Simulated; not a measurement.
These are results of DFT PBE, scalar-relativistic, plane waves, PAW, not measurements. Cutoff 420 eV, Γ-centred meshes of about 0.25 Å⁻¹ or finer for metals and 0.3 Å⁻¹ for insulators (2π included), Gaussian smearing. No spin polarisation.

These are static total energies at zero pressure.

Two relaxed structures of GaSb3:

A.

Space group Im-3m (No. 229). a = 6.039 Å, b = 6.039 Å, c = 6.039 Å, α = 90.00°, β = 90.00°, γ = 90.00°
| atom | site | symmetry | x | y | z |
| --- | --- | --- | --- | --- | --- |
| Ga | 2a | m-3m | 0.0000 | 0.0000 | 0.0000 |
| Sb | 6b | 4/mm.m | 0.5000 | 0.0000 | 0.0000 |

B.

Space group Pmmm (No. 47). a = 3.144 Å, b = 4.279 Å, c = 8.121 Å, α = 90.00°, β = 90.00°, γ = 90.00°
```
atom  site  symmetry       x       y       z
  Ga    1g       mmm  0.0000  0.5000  0.5000
  Sb    2s       mm2  0.5000  0.0000  0.2771
  Sb    1f       mmm  0.5000  0.5000  0.0000
```

Question: Which is lower in energy, and by how much?

Answer: A is lower, by 21 meV/atom. A has space group Im-3m (No. 229), 27.5 Å³/atom and no gap on its mesh; B has space group Pmmm (No. 47), 27.3 Å³/atom and no gap. Counting Sb atoms around Ga (those within 1.25 times the shortest such distance or 1.15 times the sum of covalent radii, 1.27 where that leaves under three; the shortest distance is added where it exceeds 1.18 times the sum of covalent radii), A has Ga 6 and B has Ga 8 from 3.2 Å. A holds Sb–Sb bonds in all directions (shortest 3.02 Å); in B the shortest Sb–Sb distance is 3.11 Å, near bonding range too. Even the lower one lies +0.07 eV/atom against the reference forms of the elements (uncorrected), so neither is stable at this level. In A, around Ga lie 6 Sb at 3.02 Å; Sb is surrounded by 2 Ga at 3.02 Å and 4 Sb at 3.02 Å. In B, Ga is surrounded by 2 Ga at 3.14 Å and 8 Sb at 3.21 Å; around Sb on a site of symmetry mm2 lie 4 Sb at 3.11–3.14 Å, 4 Ga at 3.21 Å and 1 Sb at 3.62 Å; around Sb on a site of symmetry mmm lie 6 Sb at 3.11–3.14 Å. Both come from trial cells of a structure search, whose lowest cell (P3m1, 31.0 Å³/atom) lies 89 meV/atom below the lower of the two.

For metals, differences of a few meV/atom aren't resolved. Spin–orbit coupling, which can matter for Sb, is left out. With atoms moved at random, A ended within 5 meV/atom of its own energy, in a cell of lower symmetry. Other cells relaxed within their symmetry can be saddle points. Some candidate types were left out of the draw beforehand, so a known form may be missing.

Timing: 3 of the runs behind this (PBE cell relaxation; inputs of 4 to 8 atoms) took 14 s to 3.3 min of wall time each, on one thread of Intel Xeon 6975P-C (Granite Rapids). Launch command: `dft run input.yaml --threads 1 --pin off --max-ram 2560MiB --backend cpu --events-out ev --progress --plain --runs-dir out`. The hosts were shared, and the program was a development build.
